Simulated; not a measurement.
Level of theory: DFT PBE, scalar-relativistic, plane waves, PAW. Settings: cutoff 420 eV, Γ-centred meshes spaced at most about 0.3 Å⁻¹, and about 0.25 Å⁻¹ or finer for metals (2π included), Gaussian smearing. No spin polarisation.

All energies are static (0 K, no zero-point motion).

Problem. Order these relaxed structures of Be2ZnTe3 by energy, lowest first, with the energy over the lowest of them.
A.

```
Be Zn Te
1.0
    -1.95598    1.95598    8.24012
     1.95598   -1.95598    8.24012
     1.95598    1.95598   -8.24012
Be Zn Te
2 1 3
Direct
  0.66891 0.66891 0.00000
  0.33109 0.33109 0.00000
  0.00000 0.00000 0.00000
  0.82493 0.82493 0.00000
  0.50000 0.50000 0.00000
  0.17507 0.17507 0.00000
```

B.

```
Be Zn Te
1.0
     4.12575    0.00000    0.00000
    -2.06288    3.57301    0.00000
     0.00000    0.00000   10.14577
Be Zn Te
2 1 3
Direct
  0.33333 0.66667 0.99262
  0.66667 0.33333 0.67399
  0.00000 0.00000 0.33632
  0.66667 0.33333 0.91601
  0.00000 0.00000 0.59776
  0.33333 0.66667 0.23331
```

C.

```
Be Zn Te
1.0
    -2.05601    2.05601    8.81640
     2.05601   -2.05601    8.81640
     2.05601    2.05601   -8.81640
Be Zn Te
2 1 3
Direct
  0.67120 0.67120 0.00000
  0.32880 0.32880 0.00000
  0.00000 0.00000 0.00000
  0.59356 0.09356 0.50000
  0.25000 0.75000 0.50000
  0.90644 0.40644 0.50000
```

D.

```
Be Zn Te
1.0
     3.86969    0.00000    0.00000
    -1.93484    3.35125    0.00000
     0.00000    0.00000    9.64523
Be Zn Te
2 1 3
Direct
  0.66667 0.33333 0.33359
  0.33333 0.66667 0.66641
  0.00000 0.00000 0.00000
  0.33333 0.66667 0.18807
  0.00000 0.00000 0.50000
  0.66667 0.33333 0.81193
```

Solution. C (0 meV/atom), B (10 meV/atom), D (426 meV/atom), A (445 meV/atom). Forms: C I-4m2; B P3m1; D P-3m1; A I4/mmm. Counting Te atoms around Be and Zn (those within 1.25 times the shortest such distance or 1.15 times the sum of covalent radii, 1.27 where that leaves under three): C has Be 4, Zn 4; B has Be 4, Zn 4; D has Be 6, Zn 6; A has Be 6, Zn 6. All come from invented guesses.

The k mesh leaves some 4 meV/atom of noise in the energy of each metallic cell. Spin–orbit coupling, which can matter for Te, is left out. Cells relaxed within their symmetry can be saddle points. Some structure types and database cells were kept out of the candidates from the start, so a known form may be missing.
